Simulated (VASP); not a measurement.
Here is a VASP 6.6.1 calculation.

Contents of POSCAR:

```
H2OF
1.0
    9.3275174000     -0.2613725400      0.0910557200
   -0.0795382000      2.7401160100     -0.0492333200
    0.0419894700     -0.0746052700      4.1584474600
H O F
8 4 4
Direct
    0.1389190000      0.7463670000      0.5369190000
    0.3628170000      0.2505700000      0.0261860000
    0.6380660000      0.7411640000      0.9643390000
    0.8611710000      0.2600990000      0.4656560000
    0.9396990000      0.7443740000      0.8983430000
    0.5608410000      0.2363340000      0.4050950000
    0.4339590000      0.7493570000      0.5964640000
    0.0633860000      0.2512570000      0.0974740000
    0.4500850000      0.7582970000      0.7880800000
    0.0527930000      0.2402870000      0.2887140000
    0.9477270000      0.7396210000      0.7145320000
    0.5523660000      0.2515150000      0.2175500000
    0.2049240000      0.2506100000      0.7790070000
    0.2957120000      0.7597810000      0.2795860000
    0.7028870000      0.2474970000      0.7338860000
    0.7964380000      0.7494980000      0.2262320000
```

The input INCAR.step1:

```
ALGO = Normal
EDIFF = 1E-4
ENCUT = 520
GGA = PE
ISMEAR = -1
LASPH = True
LCHARG = False
LREAL = Auto
LWAVE = True
NBANDS = 44
NELM = 100
PREC = Accurate
SIGMA = 0.1
```

File INCAR.step2:

```
ALGO = Normal
EDIFF = 1E-6
ENCUT = 520
ISIF = 2
ISMEAR = -1
ISTART = 1
LASPH = True
LCHARG = True
LELF = True
LMIXTAU = True
LREAL = Auto
LVHAR = True
LWAVE = False
METAGGA = R2SCAN
NBANDS = 44
NELM = 100
PREC = Accurate
SIGMA = 0.1
```

KPOINTS

```
Automatic mesh
0
Gamma
  2 7 4
  0.5 0 0
```

Potentials or basis: VASP PAW PBE potentials, release 64 (H, O, F).

The run is started by

```bash
$ cat potpaw_PBE.64/H/POTCAR potpaw_PBE.64/O/POTCAR potpaw_PBE.64/F/POTCAR > POTCAR
$ cp INCAR.step1 INCAR
$ mpirun -np 1 vasp_std > vasp.out
$ cp INCAR.step2 INCAR
$ mpirun -np 1 vasp_std > vasp.out
```

Estimate the band gap on the k mesh.

none (metal or under the smearing width).

What does it give for the largest force?

24.016 eV/Å.

What does it give for the pressure?

19.4 GPa.

Stress tensor (GPa, compression positive):
```
-11.22  -1.27   1.45
 -1.27 -15.92  -4.17
  1.45  -4.17  85.40
```

Caveat: the k mesh is coarse (spacing up to 0.38 Å⁻¹), so the values aren't converged; so large a pressure means that the cell lies far from this level's equilibrium, or that cutoff or potentials fall short; the potentials were made for another functional, which shifts forces and pressure.

Cost: the r2SCAN single point behind this (16 atoms in its input) needed 7.3 min of wall time on one MPI rank of Intel Xeon Platinum 8488C (Sapphire Rapids). The host was shared with other jobs, which can slow a run.
